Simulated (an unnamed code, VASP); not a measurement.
## CdSe2 in VASP and in the unnamed code

File INCAR:

```
ALGO     = Normal         # electronic algorithm
EDIFF    = 1E-6           # SCF threshold, eV
EDIFFG   = -0.01          # ionic threshold
ENCUT    = 600            # plane-wave cutoff, eV
GGA      = PE             # functional
IBRION   = 2              # ionic algorithm
ISIF     = 3              # what is computed and relaxed
ISMEAR   = 0              # smearing method
LASPH    = True           # aspherical terms in the spheres
LCHARG   = False          # write CHGCAR
LREAL    = False          # projectors in reciprocal space
LWAVE    = False          # write WAVECAR
NELM     = 100            # most SCF steps
NSW      = 100            # ionic steps
PREC     = Accurate       # precision mode
SIGMA    = 0.1            # smearing width, eV
```

KPOINTS

```
k-points
0
Gamma
  12 12 8
```

File POSCAR:

```
CdSe2
1.0
    3.7073032773      0.0000000000      0.0000000000
    0.0000000000      3.7073032773      0.0000000000
    0.0000000000      0.0000000000      5.4784697253
Cd Se
1 2
Direct
    0.0000000000      0.0000000000      0.0000000000
    0.5000000000      0.5000000000      0.2641746133
    0.5000000000      0.5000000000      0.7358253867
```

Input for the unnamed code:

```yaml
crystal:
  lattice:
    - [3.7073032773, 0.0, 0.0]
    - [0.0, 3.7073032773, 0.0]
    - [0.0, 0.0, 5.4784697253]
  atoms:
    - { symbol: Cd, position: [0.0, 0.0, 0.0] }
    - { symbol: Se, position: [0.5, 0.5, 0.2641746133] }
    - { symbol: Se, position: [0.5, 0.5, 0.7358253867] }
basis:
  ecutwfc: 420
kpoints:
  mp_grid: { grid: [12, 12, 8] }
hamiltonian:
  xc: pbe
scf:
  occupations: { method: gaussian, width: 0.1 }
output:
  forces: true
  stress: true
  eigenvalues: true
  write_density: true
  write_potential: true
  elf: true
  volumetric_format: npy
relax:
  adjacent_minimum: "off"
  f_tol: 0.01
  max_steps: 80
  cell: { stress_tol: 0.05 }
```

Change from the starting cell: species swapped into the Ga2Cu type (P4/mmm, No. 123).

Alike in both runs: task relaxation of cell and atoms; functional PBE; k mesh 12 × 12 × 8; occupations gaussian, width 0.1 eV; no spin polarisation.

|  | VASP | unnamed code |
| --- | --- | --- |
| version | VASP 6.6.1 | unnamed code |
| potentials or method | VASP PAW PBE potentials, release 64 (Cd, Se) | scalar-relativistic, plane waves, PAW |
| plane-wave cutoff (eV) | 600 | 420 |
| valence electrons in the cell | 24 | 52 |

```tsv
	VASP	unnamed code	unnamed code less VASP
gap on the k mesh at the Fermi level, each at its own relaxed structure (eV)	none	none	-
relaxed volume (Å³/atom)	25.33	25.25	-0.079
relaxed cell length with the largest relative difference (Å)	3.752	3.746	-0.0051
energy change over the relaxation (meV/atom)	-5	-5	+0.6
```

A gap of «none» marks a metal or a gap that the smearing closes. The two sets of potentials don't hold the same shells in valence.

Time and hardware:

- unnamed code: 212 s of wall time on 1 thread of an Arm Neoverse N1, started by `dft run input.yaml --threads 1 --pin off --max-ram 2048MiB --backend cpu --events-out ev --progress --plain --runs-dir out`.

Each time is that of a single run on a host shared with other jobs, which can slow it. The unnamed code's time covers its whole relaxation, of 6 steps. The unnamed code was a development build.
